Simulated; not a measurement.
Relaxing manganese (hcp)

These are results of DFT, PBE, plane waves (420 eV) with PAW, scalar-relativistic, not measurements.

k-point mesh 14×14×8, Fermi-Dirac smearing 0.1 eV, no spin polarisation. Cell and atoms relax.

Starting structure:

```yaml
crystal:
  lattice:
    - [2.55179, 0.00000, 0.00000]
    - [-1.27589, 2.20991, 0.00000]
    - [0.00000, 0.00000, 4.16707]
  atoms:
    - { symbol: Mn, position: [0.33333, 0.66667, 0.25000] }
    - { symbol: Mn, position: [0.66667, 0.33333, 0.75000] }
```

**Question.** What cell does the relaxation end in?

**Answer.** P6_3/mmc with a = 2.484 Å, c = 4.013 Å (c/a = 1.616); 10.72 Å³ per atom against 11.75 at the start (-8.8 %).

**Question.** How much energy does the relaxation gain?

**Answer.** 73.7 meV per atom.

Spin polarisation is off here; a magnetic state may lie lower.

The PBE relaxation behind this (2 atoms in its input) needed 21 s of wall time on one thread (processor not recorded). The program was a development build.
